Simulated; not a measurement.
## Ba started on a Ga site in chalcopyrite CuGaSe2, 64 atoms, charge 0

Theory: DFT, PBEsol, PAW, plane waves.

Command:

```sh
dft run in.yaml --threads 8 --pin off --max-ram 118750MiB --runs-dir r --events-out ev --progress --plain --backend cuda --devices 0, --max-vram 170GiB
```

The input less its lattice and atoms (starting moments on atoms near the defect: 1 μB in all):

```yaml
crystal:
  symmetry: { detect: false }
kpoints:
  mp_grid: { grid: [1, 1, 1], shift: [0.25, 0.25, 0.25] }
hamiltonian:
  xc: pbesol
magnetization:
  spin_polarized: true
scf:
  occupations: { method: fermi_dirac, width: 0.01 }
relax:
  f_tol: 0.03
  max_steps: 80
  escape_saddle: false
  adjacent_minimum: "off"
output:
  forces: true
  eigenvalues: true
  populations: true
```

Start:

```
Cu Ga Ba Se
1.0
    11.13973   -0.00011   -0.00002
    -0.00011   11.13973   -0.00002
    -0.00002   -0.00002   11.07085
Cu Ga Ba Se
16 15 1 32
Direct
  0.99882 0.99856 0.00054
  0.00280 0.49745 0.00046
  0.50061 0.00071 0.99723
  0.50411 0.50174 0.99901
  0.99857 0.25100 0.25017
  0.99661 0.74969 0.24943
  0.50195 0.24994 0.25045
  0.50181 0.75059 0.24876
  0.24883 0.99827 0.75077
  0.25154 0.50217 0.75040
  0.75012 0.00192 0.75098
  0.74866 0.50079 0.74715
  0.25018 0.24836 0.50141
  0.24687 0.74929 0.49944
  0.75056 0.25089 0.49901
  0.74939 0.74996 0.50319
  0.00037 0.99833 0.49964
  0.00223 0.49744 0.49875
  0.50035 0.99782 0.50137
  0.24858 0.99773 0.25164
  0.24979 0.49903 0.25082
  0.74669 0.00426 0.24627
  0.74849 0.50047 0.25058
  0.24803 0.24396 0.00208
  0.25255 0.74960 0.00344
  0.75115 0.25250 0.00271
  0.75049 0.74659 0.00219
  0.00087 0.25176 0.75313
  0.00015 0.74779 0.74803
  0.49746 0.24901 0.75045
  0.49768 0.74922 0.75214
  0.50054 0.49832 0.50061
  0.11998 0.12466 0.12293
  0.12283 0.62454 0.12534
  0.61959 0.12459 0.12163
  0.62007 0.62582 0.12575
  0.13155 0.12449 0.62197
  0.12665 0.62722 0.62691
  0.62810 0.12323 0.62387
  0.62762 0.62418 0.62265
  0.37800 0.37362 0.12564
  0.37949 0.87212 0.12424
  0.87823 0.37147 0.12498
  0.87879 0.87357 0.12373
  0.37704 0.13099 0.37468
  0.37384 0.62882 0.37450
  0.87608 0.12526 0.37613
  0.87290 0.62987 0.37410
  0.12337 0.36867 0.37487
  0.12438 0.87366 0.37500
  0.62533 0.37347 0.37673
  0.62340 0.87226 0.37527
  0.37305 0.11959 0.87531
  0.37668 0.61845 0.87605
  0.87122 0.12129 0.87522
  0.87501 0.62306 0.87662
  0.37173 0.37789 0.62392
  0.37139 0.87445 0.62175
  0.86818 0.37275 0.62737
  0.86858 0.87611 0.62606
  0.12237 0.37759 0.87545
  0.12715 0.88054 0.87338
  0.62574 0.37774 0.87510
  0.62410 0.88087 0.87669
```

Steps:

```csv
step,energy less the first (eV),largest force component (eV/Å)
start,0.000,4.673
1,-4.209,2.391
2,-6.225,0.806
3,-6.793,0.179
4,-6.851,0.131
5,-6.866,0.076
6,-6.883,0.096
7,-6.908,0.124
8,-6.928,0.141
9,-6.934,0.343
10,-6.952,0.067
11,-6.953,0.060
12,-6.955,0.014
```

A structure on the way, about -6.23 eV from the start:

```xyz
64
Lattice="11.1397 -0.0001 0.0000 -0.0001 11.1397 0.0000 0.0000 0.0000 11.0709" Properties=species:S:1:pos:R:3 pbc="T T T"
Cu   11.1284   11.1244    0.0000
Cu    0.0210    5.5489    0.0030
Cu    5.5678    0.0012   11.0530
Cu    5.6032    5.5761   11.0662
Cu   11.1274    2.7859    2.7715
Cu   11.1126    8.3528    2.7637
Cu    5.5808    2.7679    2.7507
Cu    5.5910    8.3816    2.7402
Cu    2.7743   11.1238    8.3062
Cu    2.7722    5.5932    8.3357
Cu    8.3513    0.0133    8.3159
Cu    8.3667    5.5685    8.3079
Cu    2.7723    2.7486    5.5410
Cu    2.7360    8.3655    5.5378
Cu    8.3853    2.7685    5.5390
Cu    8.3718    8.3838    5.5494
Ga    0.0015   11.1304    5.5392
Ga    0.0034    5.5530    5.5304
Ga    5.5719   11.1297    5.5420
Ga    2.7851   11.1314    2.7755
Ga    2.7652    5.5802    2.7482
Ga    8.3366    0.0309    2.7414
Ga    8.3783    5.5593    2.7444
Ga    2.7766    2.7510    0.0133
Ga    2.7994    8.3514    0.0211
Ga    8.3640    2.8054    0.0150
Ga    8.3563    8.3413    0.0053
Ga    0.0100    2.7877    8.3204
Ga   11.1302    8.3559    8.3038
Ga    5.5368    2.7546    8.3343
Ga    5.5787    8.3758    8.3396
Ba    5.5491    5.5569    5.5226
Se    1.3286    1.3736    1.3788
Se    1.3281    6.9577    1.3648
Se    6.9012    1.3795    1.3412
Se    6.9135    6.9590    1.3887
Se    1.4299    1.3745    6.9085
Se    1.4199    6.9661    6.9309
Se    6.9951    1.3889    6.9174
Se    7.1756    7.1693    7.1179
Se    4.2089    4.1652    1.3820
Se    4.2269    9.7539    1.3716
Se    9.8136    4.1651    1.3673
Se    9.7820    9.7409    1.3794
Se    4.1878    1.4426    4.1442
Se    3.9668    7.2082    3.9424
Se    9.7557    1.4053    4.1564
Se    9.7343    7.0089    4.1510
Se    1.3843    4.1096    4.1440
Se    1.3694    9.7137    4.1450
Se    7.1850    3.9502    3.9489
Se    6.9584    9.7097    4.1401
Se    4.1541    1.3085    9.7061
Se    4.1819    6.9045    9.6994
Se    9.7250    1.3450    9.6887
Se    9.7586    6.9185    9.7074
Se    3.9298    3.9764    7.1398
Se    4.1249    9.7312    6.9026
Se    9.6891    4.1605    6.9323
Se    9.6989    9.7645    6.9270
Se    1.3766    4.2084    9.7092
Se    1.4028    9.7880    9.6816
Se    6.9640    4.2068    9.6818
Se    6.9605    9.8090    9.7181
```

End:

```xyz
64
Lattice="11.1397 -0.0001 0.0000 -0.0001 11.1397 0.0000 0.0000 0.0000 11.0709" Properties=species:S:1:pos:R:3 pbc="T T T"
Cu   11.1397    0.0352    0.0184
Cu   11.0821    5.6165   10.9722
Cu    5.6257   11.0558    0.0141
Cu    5.5897    5.5822    0.0379
Cu    0.0735    2.8284    2.8282
Cu    0.0141    8.3938    2.7811
Cu    5.6261    2.7529    2.6912
Cu    5.6950    8.4588    2.6820
Cu    2.8047    0.0011    8.3417
Cu    2.7236    5.6465    8.4606
Cu    8.3582    0.0029    8.2906
Cu    8.2721    5.6026    8.2559
Cu    2.7140    2.6643    5.5778
Cu    2.7649    8.4196    5.6068
Cu    8.4453    2.7841    5.6405
Cu    8.3015    8.2899    5.5562
Ga   11.0857   11.0932    5.5299
Ga    0.0371    5.5974    5.5536
Ga    5.5986    0.0247    5.5616
Ga    2.7912    0.0297    2.7950
Ga    2.7149    5.7692    2.6704
Ga    8.3961    0.0540    2.7855
Ga    8.4996    5.5725    2.6998
Ga    2.8181    2.7839    0.0583
Ga    2.7903    8.3981   11.0554
Ga    8.4031    2.8091    0.0115
Ga    8.3856    8.3824   11.0592
Ga    0.0179    2.7792    8.3175
Ga   11.1214    8.3849    8.3012
Ga    5.5470    2.7091    8.4630
Ga    5.6557    8.3087    8.2463
Ba    5.0368    5.0014    5.1807
Se    1.3426    1.4005    1.4152
Se    1.2355    7.0213    1.2603
Se    6.9548    1.3384    1.3139
Se    6.9820    6.9628    1.3782
Se    1.3612    1.2910    6.9412
Se    1.4644    6.9836    6.9619
Se    7.0009    1.4404    6.9524
Se    6.8990    6.8872    6.8346
Se    4.2120    4.2319    1.4373
Se    4.2137    9.7906    1.3745
Se    9.9205    4.1746    1.3250
Se    9.7984    9.7705    1.3943
Se    4.2132    1.4804    4.1591
Se    3.9557    7.4061    3.8599
Se    9.7975    1.4568    4.1832
Se    9.7810    7.0258    4.1625
Se    1.4835    4.2050    4.1722
Se    1.3807    9.7298    4.1673
Se    7.3845    3.8539    3.8340
Se    6.9993    9.7423    4.1609
Se    4.1701    1.2387    9.8207
Se    4.2110    6.9575    9.7198
Se    9.7386    1.3395    9.6727
Se    9.6899    6.9303    9.6183
Se    3.6938    3.7541    7.4592
Se    4.1653    9.7702    6.9457
Se    9.7402    4.2180    6.9610
Se    9.6480    9.7053    6.8962
Se    1.3494    4.1962    9.7720
Se    1.3686    9.8131    9.6870
Se    6.9723    4.2244    9.7160
Se    6.9798    9.7697    9.6628
```

The calculation finished and met its thresholds.

Time: 24 s of wall time on one NVIDIA GB200 with 8 processor threads, on a host shared with other runs; peak host memory 2.3 GiB.

Task: How much energy did the relaxation gain, and which atom moved most?

Result: 6.95 eV in 12 steps, from a start with small random displacements; atom 32 (Ba) moved 0.85 Å, the median atom 0.08 Å (drift of the whole cell removed).

The moment started at 1 μB and ended at 0.9 μB; no other spin state is shown. The one k point has no symmetry partners, which can distort the end along one axis.
